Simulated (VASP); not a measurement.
# Zn (an interface model): single point with PBE

Crystal: Zn (an interface model).

```
Zn
1.0
     2.68593    0.00000    0.00000
    -1.34297    2.32608    0.00000
     0.00000    0.00000   29.30192
Zn
12
Direct
  0.00000 0.00000 0.00043
  0.33333 0.66667 0.08340
  0.00000 0.00000 0.16667
  0.33333 0.66667 0.24993
  0.00000 0.00000 0.33291
  0.33333 0.66667 0.41667
  0.66667 0.33333 0.50043
  0.33333 0.66667 0.58340
  0.66667 0.33333 0.66667
  0.33333 0.66667 0.74993
  0.66667 0.33333 0.83291
  0.33333 0.66667 0.91667
```

The cell was built by a generator and needn't be a form met in nature.

```
Program             : VASP 6.6.1
Task                : single point
Functional          : PBE
Potentials or basis : VASP PAW PBE potentials, release 64 (Zn)
Cutoff              : 520 eV
k mesh              : 20 × 20 × 3
Occupations         : methfessel-paxton, width 0.1 eV
Spin                : no spin polarisation
```

```yaml
Pressure: -0.4 GPa
Largest_force: 0.010 eV/Å
Band_gap_on_the_k_mesh: none (metal or under the smearing width)
```

Forces on the atoms (eV/Å):
```
Zn   0.000  0.000  0.004
Zn   0.000  0.000  0.010
Zn   0.000  0.000  0.000
Zn   0.000  0.000 -0.010
Zn   0.000  0.000 -0.004
Zn   0.000  0.000  0.000
Zn   0.000  0.000  0.004
Zn   0.000  0.000  0.010
Zn   0.000  0.000  0.000
Zn   0.000  0.000 -0.010
Zn   0.000  0.000 -0.004
Zn   0.000  0.000  0.000
```

Stress tensor (GPa, compression positive):
```
-0.64  0.00  0.00
 0.00 -0.64  0.00
 0.00  0.00 -0.04
```

Levels at points of the mesh, in eV from the Fermi level:
| k point | band 68 | band 69 | band 70 | band 71 | band 72 | band 73 | band 74 | band 75 | band 76 | band 77 |
| --- | --- | --- | --- | --- | --- | --- | --- | --- | --- | --- |
| (0.00, 0.00, 0.00) | -6.75 | -6.73 | -5.21 | -5.20 | -3.53 | -2.81 | -0.78 | -0.75 | 1.92 | 1.96 |
| (0.50, 0.00, 0.00) | -2.09 | -2.09 | -1.98 | -1.82 | -1.70 | -0.12 | -0.10 | 0.61 | 0.63 | 0.63 |

Run time: 3.5 min on 4 MPI ranks on Intel(R) Xeon(R) 6975P-C (Granite Rapids) (shared host), peak memory 0.91 GiB a rank.
